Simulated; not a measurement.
A free-standing 2H monolayer of MoS₂: a relaxation of cell and atoms (r2SCAN). The starting cell comes from a relaxation with PBE.

```yaml
crystal:
  lattice:
    - [3.1851968054, 0.0, 0.0]
    - [-1.5925984027, 2.7584613495, 0.0]
    - [0.0, 0.0, 30.5725179208]
  atoms:
    - { symbol: Mo, position: [0.3333333333, 0.6666666667, 0.2943820337] }
    - { symbol: S, position: [0.6666666667, 0.3333333333, 0.3454923977] }
    - { symbol: S, position: [0.6666666667, 0.3333333333, 0.2432716697] }
  periodic: [true, true, false]
kpoints:
  mp_grid: { grid: [12, 12, 1] }
hamiltonian:
  xc: r2scan
scf:
  occupations: { method: fermi_dirac, width: 0.02 }
relax:
  f_tol: 0.005
  cell: {}
output:
  write_density: true
  write_potential: true
  elf: true
  volumetric_format: npy
```

The trajectory has 4 recorded frames, each with positions in Å and forces in eV/Å. The last, and any step after a large change of cell, is solved on a basis re-selected at its cell; pressure is positive in compression.

Step 1: energy 0.0 meV/atom from step 1, largest force component 0.209 eV/Å
```xyz
3
Lattice="3.1852 0.0000 0.0000 -1.5926 2.7585 0.0000 0.0000 0.0000 30.5725" Properties=species:S:1:pos:R:3:forces:R:3 pbc="T T F"
Mo    0.0000    1.8390    9.0000    0.0000    0.0000    0.0000
S     1.5926    0.9195   10.5626    0.0000    0.0000   -0.2088
S     1.5926    0.9195    7.4374    0.0000    0.0000    0.2088
```

Step 2: energy -0.3 meV/atom from step 1, largest force component 0.132 eV/Å
```xyz
3
Lattice="3.1894 0.0000 0.0000 -1.5947 2.7621 0.0000 0.0000 0.0000 30.5725" Properties=species:S:1:pos:R:3:forces:R:3 pbc="T T F"
Mo    0.0000    1.8414    9.0000    0.0000    0.0000    0.0000
S     1.5947    0.9207   10.5439    0.0000    0.0000    0.1321
S     1.5947    0.9207    7.4561    0.0000    0.0000   -0.1321
```

Step 3: energy -0.8 meV/atom from step 1, largest force component 0.003 eV/Å
```xyz
3
Lattice="3.1839 0.0000 0.0000 -1.5919 2.7573 0.0000 0.0000 0.0000 30.5725" Properties=species:S:1:pos:R:3:forces:R:3 pbc="T T F"
Mo    0.0000    1.8382    9.0000    0.0000    0.0000    0.0000
S     1.5919    0.9191   10.5524    0.0000    0.0000   -0.0027
S     1.5919    0.9191    7.4476    0.0000    0.0000    0.0027
```

Step 4: energy -0.8 meV/atom from step 1, largest force component 0.003 eV/Å
```xyz
3
Lattice="3.1839 0.0000 0.0000 -1.5919 2.7573 0.0000 0.0000 0.0000 30.5725" Properties=species:S:1:pos:R:3:forces:R:3 pbc="T T F"
Mo    0.0000    1.8382    9.0000    0.0000    0.0000    0.0000
S     1.5919    0.9191   10.5524    0.0000    0.0000   -0.0027
S     1.5919    0.9191    7.4476    0.0000    0.0000    0.0027
```

In 3 steps the area changed by -0.1 %; between the first SCF and the last, each on a basis chosen for its cell, the energy fell by 0.8 meV an atom. At the end: in-plane lattice: a = 3.184 Å, b = 3.184 Å, γ = 120.0°; thickness between the outer nuclei 3.10 Å. Mo has 6 S at 2.41 Å; S has 3 Mo at 2.41 Å.

Command: `dft run input.yaml --threads 4 --pin off --max-ram 7372MiB --backend cpu --events-out ev --progress --plain --runs-dir out`. Wall time 25 s on 4 threads of Arm Neoverse V2, on a shared host; peak host memory 0.96 GiB.

No spin polarisation and no zero-point or thermal motion.
